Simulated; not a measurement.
Theory: DFT PBE, scalar-relativistic, plane waves, PAW. All cells share a 420 eV cutoff and Γ-centred k meshes spaced at most about 0.3 Å⁻¹ (about 0.25 or finer for metals, 2π included). Spin is collinear in cells that carry moments; the others ran without spin or lost their moments.

These are static total energies at zero pressure.

Compare these two cells of Rb3CrAs2, each relaxed at this level.

A. (no moments)

```
CELL_PARAMETERS angstrom
3.93173 0.00000 0.00000
-1.96586 3.40498 0.00000
0.00000 0.00000 16.53429
ATOMIC_POSITIONS crystal
Rb 0.66667 0.33333 0.00000
Rb 0.66667 0.33333 0.72311
Rb 0.66667 0.33333 0.27689
Cr 0.00000 0.00000 0.50000
As 0.33333 0.66667 0.42541
As 0.33333 0.66667 0.57459
```

B. (parallel moments up to 3.2 μB, small opposite ones on other atoms)

```
CELL_PARAMETERS angstrom
4.23826 0.00000 0.00000
-2.11913 3.67044 0.00000
0.00000 0.00000 16.22349
ATOMIC_POSITIONS crystal
Rb 0.66667 0.33333 0.00000
Rb 0.66667 0.33333 0.71382
Rb 0.66667 0.33333 0.28618
Cr 0.00000 0.00000 0.50000
As 0.33333 0.66667 0.42630
As 0.33333 0.66667 0.57370
```

Question: Which magnetic state is lower, and by how much?

Answer: B is lower, by 166 meV/atom. The two are one arrangement of atoms in two magnetic states, so this is the energy between those states, with the strain that each brings. A has space group P-6m2 (No. 187), 36.9 Å³/atom and no gap on its mesh; B has space group P-6m2 (No. 187), 42.1 Å³/atom and no gap. The lower one is the more open, so pressure narrows the difference. Both come from invented guesses.

The magnetic state reached may not be the lowest. Cells relaxed within their symmetry can be saddle points.
